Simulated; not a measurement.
Theory: DFT PBE, scalar-relativistic, plane waves, PAW, and for the lanthanide a 4f-in-core norm-conserving potential. Settings: cutoff 690 eV, Γ-centred meshes spaced at most about 0.3 Å⁻¹, and about 0.25 Å⁻¹ or finer for metals (2π included), Gaussian smearing. No spin polarisation.

Temperature and zero-point effects are left out.

Two forms of HoGe4Bi were relaxed alike.

A.

```cif
data_structure
_symmetry_space_group_name_H-M 'Cmmm'
_symmetry_Int_Tables_number 65
_cell_length_a 4.9682
_cell_length_b 10.3752
_cell_length_c 5.1422
_cell_angle_alpha 90.000
_cell_angle_beta 90.000
_cell_angle_gamma 90.000
_cell_volume 265.06
loop_
_atom_site_label
_atom_site_type_symbol
_atom_site_symmetry_multiplicity
_atom_site_Wyckoff_symbol
_atom_site_fract_x
_atom_site_fract_y
_atom_site_fract_z
_atom_site_occupancy
Ho1 Ho 2 a 0.00000 0.00000 0.00000 1
Ge1 Ge 4 i 0.50000 0.79733 0.00000 1
Ge2 Ge 4 j 0.00000 0.81469 0.50000 1
Bi1 Bi 2 c 0.50000 0.00000 0.50000 1
```

B.

```cif
data_structure
_symmetry_space_group_name_H-M 'P6/mmm'
_symmetry_Int_Tables_number 191
_cell_length_a 4.9870
_cell_length_b 4.9870
_cell_length_c 6.1817
_cell_angle_alpha 90.000
_cell_angle_beta 90.000
_cell_angle_gamma 120.000
_cell_volume 133.14
loop_
_atom_site_label
_atom_site_type_symbol
_atom_site_symmetry_multiplicity
_atom_site_Wyckoff_symbol
_atom_site_fract_x
_atom_site_fract_y
_atom_site_fract_z
_atom_site_occupancy
Ho1 Ho 1 a 0.00000 0.00000 0.00000 1
Ge1 Ge 4 h 0.33333 0.66667 0.75365 1
Bi1 Bi 1 b 0.00000 0.00000 0.50000 1
```

Problem. Which form is favoured at zero pressure, and by what margin per atom?

Solution. A is lower, by 51 meV/atom. A has space group Cmmm (No. 65), 22.1 Å³/atom and no gap on its mesh; B has space group P6/mmm (No. 191), 22.2 Å³/atom and no gap. Counting Ge atoms around Bi and Ho (those within 1.25 times the shortest such distance or 1.15 times the sum of covalent radii, 1.27 where that leaves under three; the shortest distance is added where it exceeds 1.18 times the sum of covalent radii), A has Ho 10, Bi 10 and B has Ho 12, Bi 12 from 3.3 Å. In A, around Ho lie 10 Ge at 3.08–3.25 Å and 4 Bi at 3.58 Å; around Ge on its first site lie 4 Ge at 2.67–2.82 Å, 3 Ho at 3.08–3.25 Å and 2 Bi at 3.32 Å; around Bi lie 10 Ge at 3.14–3.32 Å and 4 Ho at 3.58 Å; 1 more site not described. In B, around Ho lie 2 Bi at 3.09 Å and 12 Ge at 3.26 Å; Ge is surrounded by 5 Ge at 2.88–3.14 Å, 3 Ho at 3.26 Å and 3 Bi at 3.28 Å; Bi has 2 Ho at 3.09 Å and 12 Ge at 3.28 Å. Both come from invented guesses.

Spin–orbit coupling, which can matter for Bi, is left out. Cells relaxed within their symmetry can be saddle points.

The lanthanide is trivalent by construction, without f bands, f moments or other valences.
